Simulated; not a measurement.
Computed with an electronic-structure code, DFT PBE, scalar-relativistic, plane waves, PAW. The final run on the 12-atom cell used 420 eV, a Γ-centred 6×6×6 mesh, 0.02 eV smearing and no spin polarisation.

The zero of energy is the elements' standard structures at the same level (O₂ as a molecule); no fitted shifts are applied.

Q: Suggest a trial structure for a tetragonal wide-gap insulator with formula SiO₂, with a gap near 5.5 eV, a formation energy near −2.78 eV/atom and a density near 2.00 g/cm³, in a cell of 12 atoms.

A: SiO₂, space group I4mm (No. 107). Si has 4 O at 1.62–1.63 Å; O on its first site has 2 Si at 1.62–1.63 Å; around O on its second site lie 2 Si at 1.62 Å.

```
Si O
1.0
    -4.42613    4.42613    2.54349
     4.42613   -4.42613    2.54349
     4.42613    4.42613   -2.54349
Si O
4 8
Cartesian
  1.5734 1.5734 2.5388
  2.8527 2.8527 -0.0047
  1.5734 -1.5734 2.5388
  -1.5734 1.5734 2.5388
  2.4711 2.4711 1.5283
  1.9550 1.9550 -1.0152
  1.8867 0.0000 2.2810
  0.0000 1.8867 2.2810
  4.4261 2.5394 -0.2625
  2.5394 4.4261 -0.2625
  2.4711 -2.4711 1.5283
  -2.4711 2.4711 1.5283
```

| Quantity | Value |
| --- | --- |
| Volume per atom | 16.61 Å³ |
| Density | 2.00 g/cm³ |
| Formation energy | −2.782 eV/atom |
| Gap on the 6×6×6 mesh of the 12-atom cell | 5.52 eV |

The cell was found from a structure generator's guess, not taken from experiment. Other answers may fit too; this one was computed.

Kohn–Sham gaps at this level usually fall short of measured ones. This cell was reached by moving the atoms of another relaxed cell at random and relaxing again, last within the group found; it had no such test of its own.

Wall times with 12 atoms in the input, where recorded: PBE single point, 8.8 s; PBE cell relaxation (2 runs), 49 to 92 s each. They ran on one thread of Intel Xeon Platinum 8259CL (Skylake/Cascade Lake). Launch command: `dft run input.yaml --threads 1 --pin off --max-ram 2560MiB --backend cpu --events-out ev --progress --plain --runs-dir out`. This isn't a like-for-like benchmark. The hosts were shared, and the program was a development build.
